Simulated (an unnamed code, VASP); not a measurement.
## Cross-check of CdTe (F-43m) between VASP and the unnamed code

Aim: how closely do two programs agree when they are given the same cell, functional and k mesh? The cell is taken from a series of runs on this material, whose earlier steps may have relaxed, scaled, displaced or heated it; both programs get it as it stands.

Method: plane waves, with VASP 6.6.1 beside it; HSE06, in the unnamed code.

### Step 1. The structure

The structure is cubic, space group F-43m (No. 216). The conventional cell has a = 6.490 Å, b = 6.490 Å, c = 6.490 Å, α = 90.00°, β = 90.00°, γ = 90.00°. Nearest to Cd lie 4 Te at 2.81 Å. Nearest to Te lie 4 Cd at 2.81 Å. Farther neighbours and most contacts between anions are not listed.

### Step 2. The unnamed code: single point, HSE06

The unnamed code runs on its PAW soft_1 files.

With cell and atoms fixed, the geometry can't cause a difference; cores, projectors, grids and the points listed under the comparison can.

Contents of input.yaml:

```yaml
crystal:
  lattice:
    - [0.0, 3.2449118724, 3.2449118724]
    - [3.2449118724, 0.0, 3.2449118724]
    - [3.2449118724, 3.2449118724, 0.0]
  atoms:
    - { symbol: Cd, position: [0.0, 0.0, 0.0] }
    - { symbol: Te, position: [0.25, 0.25, 0.25] }
basis:
  ecutwfc: 420
  xc_grid: 2
hamiltonian:
  xc: hse06
  pseudopotentials: { kind: paw, paw: { folder: soft_1 } }
kpoints:
  mp_grid: { grid: [5, 5, 5] }
scf:
  occupations: { method: fermi_dirac, width: 0.01 }
  max_iter: 150
output:
  forces: true
  stress: true
checkpoint:
  write: "../hse06.run"
  compress: false
  write_wavefunctions: false
  write_every: 100000
```

On the command line:

```sh
$ dft run input.yaml --threads 4 --pin off --max-ram 15073MiB --backend cpu --events-out ev --progress --plain --runs-dir out
```

Numbers of over 12 decimals in the logs are rounded to 6 here.

Output:

```text
Warning: output.stress: scf.convergence.dr2_threshold = 1e-7 eV (the SCF's general default) is looser than the 2e-10 eV advised for a printed stress (1e-10 eV for each atom of the cell: 2). What an SCF threshold leaves in a stress goes as its square root, and in the free energy as the threshold itself, and one threshold admits the most on a small cell: [figures from the program's tests cut] Set scf.convergence.dr2_threshold to 2e-10 eV or tighter. The threshold is an SCF's pass mark: one that does not reach it within its budget of iterations ends unconverged, or closes short of it on a stop that the run arms, and scf.convergence.dr2_threshold's page says what that costs each kind of run
Warning: output.stress: scf.exx.energy_threshold = 1e-6 eV is looser than the 2e-8 eV advised for a stress under a hybrid functional (1e-8 eV for each atom of the cell: 2). Every SCF of the exchange loop can meet its threshold on dr2 while the loop round them stops early: no threshold on dr2 bounds what that leaves in the stress. Set scf.exx.energy_threshold to 2e-8 eV or tighter. The threshold is the loop's pass mark: a loop that does not reach it within its budget of cycles ends unconverged, and scf.exx.energy_threshold's page has the law
Engine: dft, aarch64-unknown-linux-gnu
Pseudopotentials: kind: paw
Pseudopotential: Cd, paw, valence charge 20, recommended cutoff 420 eV (normal), soft_1/Cd.paw
Pseudopotential: Te, paw, valence charge 16, recommended cutoff 420 eV (normal), soft_1/Te.paw
Functional definition: HSE06
  parameter a = 0.25
  parameter omega = 0.11/bohr
  exchange = pbe_x - a*pbe_x_sr(omega) + a*exact_x_sr(omega)
  correlation = pbe_c
Crystal: 2 atoms, lattice volume = 68.334 Å³
Basis set: ecut = 420 eV, 1363 PW (Γ), exchange–correlation on 64×64×64 points (8 copies of the dense FFT grid, shifted against one another)
Bands: 22, of which v1, the nominal top of the filled ones, is band 18 counted from 1 (17 counted from 0)
Symmetry: 24 space group operations
Space group: F-43m (ITA 216), of the structure as read, at distance tolerance 4.1e-5 Å
k-points: 10 of 125 (time reversal used)
Non-local potential: Cd, projectors of the file, l = 0: 3, l = 1: 2, l = 2: 2, l = 3: 1
Non-local potential: Te, projectors of the file, l = 0: 2, l = 1: 2, l = 2: 2, l = 3: 1
PAW form: soft (Blöchl's): semilocal exchange-correlation on the pseudo side does not see the compensation charge
PAW frozen core: Cd, regenerated for the run's functional, and the local potential with it (the file was generated under x = pbe(κ = 0.804, μ = 0.219515), c = pbe(β = 0.066725))
PAW frozen core: Te, regenerated for the run's functional, and the local potential with it (the file was generated under x = pbe(κ = 0.804, μ = 0.219515), c = pbe(β = 0.066725))
PAW one-centre angular grid: Cd, 590 points (default); XC on 64 Gauss nodes
PAW one-centre angular grid: Te, 590 points (default); XC on 64 Gauss nodes
Initial density: superposition of atomic densities (chi_scale 0.1, normalization cell, long waves kept (reshape's long-wave potential 0.00 eV rms))
Initial wavefunctions: pseudopotential atomic-orbital guess
Functional: x = pbe(κ = 0.804, μ = 0.219515), c = pbe(β = 0.066725), warm-up for x = pbe(κ = 0.804, μ = 0.219515) + 0.25 (exact − pbe) at short range (hse, ω = 0.207870 Å⁻¹), c = pbe(β = 0.066725); HSE06 as pw.x's `hse` composes it (authors' and Libxc's form: `xc: wpbeh`)
iter 1 solved again at ethr=5.85e-4 eV; its pass at ethr=1.00e-1 eV (dr2=2.10e-1 eV) is discarded
SCF iter   1: F=—  HF=-15235.479348 eV  |F-HF|=—  |Δ(HF+E_count)|=         —  Δρ=2.09e-2  dr2=2.06e-1  ethr=5.85e-4  ⟨swp⟩=5.5  Hψ=1270  notcnv=0
preconditioner: auto → none  [insulator: Δε(μ)=0.661 eV  Ē_g=11.571 eV  σ=0.010 eV  W_gap=1.00  n_scr=14 (ndim 8)  ℏωp=19.1 eV  f_vac=0.159  D(μ)=0.00/eV (n_scr^D=0)]
SCF iter   2: F=—  HF=-15235.455269 eV  |F-HF|=—  |Δ(HF+E_count)|=   2.41e-2  Δρ=8.88e-3  dr2=4.39e-2  ethr=5.73e-4  ⟨swp⟩=3.0  Hψ=560  notcnv=0
SCF iter   3: F=—  HF=-15235.458743 eV  |F-HF|=—  |Δ(HF+E_count)|=   3.47e-3  Δρ=4.19e-3  dr2=7.56e-3  ethr=1.22e-4  ⟨swp⟩=3.0  Hψ=555  notcnv=0
iter 4 solved again at ethr=2.83e-7 eV; its pass at ethr=2.10e-5 eV (dr2=1.02e-4 eV) is discarded
SCF iter   4: F=—  HF=-15235.459553 eV  |F-HF|=—  |Δ(HF+E_count)|=   8.11e-4  Δρ=5.98e-4  dr2=1.02e-4  ethr=2.83e-7  ⟨swp⟩=4.2  Hψ=1072  notcnv=0
SCF iter   5: F=-15235.459609 eV  HF=-15235.459611 eV  |F-HF|=1.24e-6  |Δ(HF+E_count)|=   5.74e-5  Δρ=1.47e-4  dr2=9.78e-6  ethr=2.83e-7  ⟨swp⟩=3.3  Hψ=505  notcnv=0
SCF 1 stopped early in 5 iterations: F = -15235.459609 eV  dr2 = 9.78e-6
  greatest PAW one-centre occupation: 1.000 electrons in one spin orbital (limit 2), on the Cd atom at site 0 (counted from 0), in its partial waves of l = 0
Initial density: handed on by an earlier stage of this run
Initial wavefunctions: those handed on with the density
Functional: x = pbe(κ = 0.804, μ = 0.219515) + 0.25 (exact − pbe) at short range (hse, ω = 0.207870 Å⁻¹), c = pbe(β = 0.066725); HSE06 as pw.x's `hse` composes it (authors' and Libxc's form: `xc: wpbeh`)
Exchange kernel: α = 0.2500, screened, ω = 0.2079 Å⁻¹, Wigner–Seitz truncation, v(0) = 1046.3713 eV·Å³, q-mesh 5×5×5, nearest image of the exchange supercell L = 22.94 Å, pair-density grid 18×18×18, without the augmentation charges, whose exchange is taken in its separable form by FFT convolution over the k-point mesh (sized by the pseudopotential files, 27×27×27 at the most), smooth part of the exact exchange by density-matrix convolution
Frozen-core exchange: fock
SCF iter   1: F=—  HF=-15243.777148 eV  |F-HF|=—  |Δ(HF+E_count)|=         —  Δρ=5.83e-3  dr2=1.77e-2  ethr=2.72e-7  ⟨swp⟩=7.4  Hψ=1066  notcnv=0
preconditioner: auto → none  [insulator: Δε(μ)=1.560 eV  Ē_g=13.225 eV  σ=0.010 eV  W_gap=1.00  n_scr=14 (ndim 8)  ℏωp=19.1 eV  f_vac=0.189  D(μ)=0.00/eV (n_scr^D=0)]
SCF iter   2: F=—  HF=-15243.772722 eV  |F-HF|=—  |Δ(HF+E_count)|=   4.43e-3  Δρ=1.54e-3  dr2=1.58e-3  ethr=2.72e-7  ⟨swp⟩=4.1  Hψ=790  notcnv=0
SCF iter   3: F=—  HF=-15243.780444 eV  |F-HF|=—  |Δ(HF+E_count)|=   7.72e-3  Δρ=1.18e-3  dr2=6.52e-4  ethr=2.72e-7  ⟨swp⟩=4.3  Hψ=763  notcnv=0
SCF iter   4: F=—  HF=-15243.780335 eV  |F-HF|=—  |Δ(HF+E_count)|=   1.08e-4  Δρ=1.86e-4  dr2=3.27e-5  ethr=2.72e-7  ⟨swp⟩=3.3  Hψ=551  notcnv=0
SCF iter   5: F=—  HF=-15243.780474 eV  |F-HF|=—  |Δ(HF+E_count)|=   1.39e-4  Δρ=1.07e-4  dr2=8.66e-6  ethr=3.67e-8  ⟨swp⟩=4.3  Hψ=604  notcnv=0
SCF iter   6: F=-15243.780472 eV  HF=-15243.780471 eV  |F-HF|=7.12e-8  |Δ(HF+E_count)|=   2.43e-6  Δρ=1.35e-5  dr2=1.04e-6  ethr=2.13e-8  ⟨swp⟩=3.0  Hψ=486  notcnv=0
SCF 2 stopped early in 6 iterations: F = -15243.780472 eV  dr2 = 1.04e-6
  greatest PAW one-centre occupation: 1.001 electrons in one spin orbital (limit 2), on the Cd atom at site 0 (counted from 0), in its partial waves of l = 0
hybrid outer 1: dexx = +8.885e-3 eV, tail = 4.06e-5 eV
Exchange kernel: α = 0.2500, screened, ω = 0.2079 Å⁻¹, Wigner–Seitz truncation, v(0) = 1046.3713 eV·Å³, q-mesh 5×5×5, nearest image of the exchange supercell L = 22.94 Å, pair-density grid 18×18×18, without the augmentation charges, whose exchange is taken in its separable form by FFT convolution over the k-point mesh (sized by the pseudopotential files, 27×27×27 at the most), smooth part of the exact exchange by density-matrix convolution
Frozen-core exchange: fock
SCF iter   1: F=—  HF=-15243.780478 eV  |F-HF|=—  |Δ(HF+E_count)|=         —  Δρ=3.95e-5  dr2=5.19e-7  ethr=5.63e-7  ⟨swp⟩=4.1  Hψ=496  notcnv=0
preconditioner: auto → none  [insulator: Δε(μ)=1.622 eV  Ē_g=13.169 eV  σ=0.010 eV  W_gap=1.00  n_scr=14 (ndim 8)  ℏωp=19.1 eV  f_vac=0.192  D(μ)=0.00/eV (n_scr^D=0)]
SCF iter   2: F=—  HF=-15243.780478 eV  |F-HF|=—  |Δ(HF+E_count)|=   2.83e-7  Δρ=1.65e-5  dr2=1.41e-7  ethr=1.35e-9  ⟨swp⟩=4.0  Hψ=629  notcnv=0
SCF iter   3: F=—  HF=-15243.780478 eV  |F-HF|=—  |Δ(HF+E_count)|=   1.21e-9  Δρ=6.09e-6  dr2=5.36e-8  ethr=2.95e-10  ⟨swp⟩=3.3  Hψ=470  notcnv=0
SCF iter   4: F=-15243.780478 eV  HF=-15243.780478 eV  |F-HF|=1.58e-9  |Δ(HF+E_count)|=   1.88e-7  Δρ=1.92e-6  dr2=2.11e-9  ethr=6.97e-11  ⟨swp⟩=4.3  Hψ=595  notcnv=0  defer=1
SCF 3 converged in 4 iterations: F = -15243.780478 eV  dr2 = 2.11e-9
  Residual-converged pass: ⟨swp⟩=3.1  Hψ=494  notcnv=0  max |occ|·‖R‖ = 2.3e-6 eV (tolerance 2.4e-6 eV)  dr2=2.11e-9  dr2_onsite=9.22e-10  max |Δocc| = 0.0e0
hybrid outer 2: dexx = +3.684e-7 eV, tail = 3.42e-8 eV, Δε = 3.59e-3 eV (about 1.39e-4 eV left of the loop's levels)
hybrid SCF converged: 2 outer / 10 inner (+5 warm-up), last move |dexx| = 3.68e-7 eV, tail = 3.42e-8 eV
Stability not checked: this state was not tested for a lower state beside it, because the functional holds exact exchange (a hybrid, or Hartree-Fock), whose exchange loop this test does not read (fock_operator; see scf.lower_state_search)
Free energy (F): -15243.780479 eV
Frozen-core exchange: fock
Harris-Foulkes:  -15243.780479 eV  (|F-HF|=1.58e-9)
Internal energy: -15243.780479 eV  (E = F + TS)
E sigma→0 (E₀):  -15243.780479 eV
Fermi energy:    7.728479 eV
--- Per-component energies (eV) ---
  E_band       = -881.568587
  E_kinetic    = 613.344750
  E_local      = -5819.914483  (includes V_loc(G=0)·N_el)
  E_nonlocal   = 184.969634
  E_hartree    = 2745.626894
  E_xc         = -223.350854
  E_vxc        = -236.990865  (∫ρ·V_xc dr)
  E_exx        = -133.521867  (= α·E_x^exact, valence–valence)
  E_paw        = -8704.049657  (= ΣΔE_a)
  E_vpaw       = -847.188679  (= ΣTr[D̂ρ^β])
  E_aug_tail   = 0.000409  (compensation charges beyond the density's cutoff)
  E_ewald      = -3906.102596
  E_core_change = -0.782710  (= ΣΔE_core)
  E_smearing   = -0.000000  (= −TS)
  E_closure    = 0.000000  (closes the sum)
  Σ components = -15243.780479   (vs F -15243.780479, Δ=1.82e-12)
--- Forces (eV/Å), atoms counted from 1 ---
  atom   1  Cd     0.00000000    -0.00000000    -0.00000000
  atom   2  Te    -0.00000000     0.00000000     0.00000000
  max |Σ_I F_I| component: 1.85e-17 eV/Å
--- Stress (GPa, compression-positive) ---
        1.499400      -0.000000      -0.000000
       -0.000000       1.499400       0.000000
        0.000000       0.000000       1.499400
  P = ⅓ Tr σ = 1.4994 GPa (14.994 kbar)
--- Band table (eV; the first three rows and the last of 10) ---
  k-point 0: bands = [... 14 lower, -2.4443, 6.9118, 6.9118, 6.9118, 8.5341]
  k-point 1: bands = [... 14 lower, -2.4455, 4.7220, 6.5889, 6.5889, 9.6947]
  k-point 2: bands = [... 14 lower, -2.1108, 2.5558, 6.1555, 6.1555, 9.6025]
  k-point 9: bands = [... 14 lower, -1.8251, 2.5961, 4.4109, 5.0865, 11.7299]
  guard bands above this table: 3 of the run's 22 bands. The solve was not asked for them (output.publish_guard_bands: true or output.eigenvalues: true publishes all)
```

Wall time 9.8 s (4 threads of Arm Neoverse V2, shared host); peak memory 1.3 GiB.

The column dr2 measures how far the density is from self-consistency, as an energy; F and HF (Harris–Foulkes) agree once it is small.

The run ends at a pressure of 1.50 GPa.

(Part 1 of 2 ends here.)

[Lines on the potential files, build, host, timing and source positions are cut from VASP's logs without a mark.]

[Logs are printed without paths, hosts, clocks, repeated set-up lines and the standing remarks that a program may print on its own settings, such as how far it seeks lower states.]

[Hosts, paths, dates, database ids (printed as entryN), source tags and the programs' standing remarks are cut or masked in the printed files.]

[VASP runs that did not converge can be left out without a line of their own.]
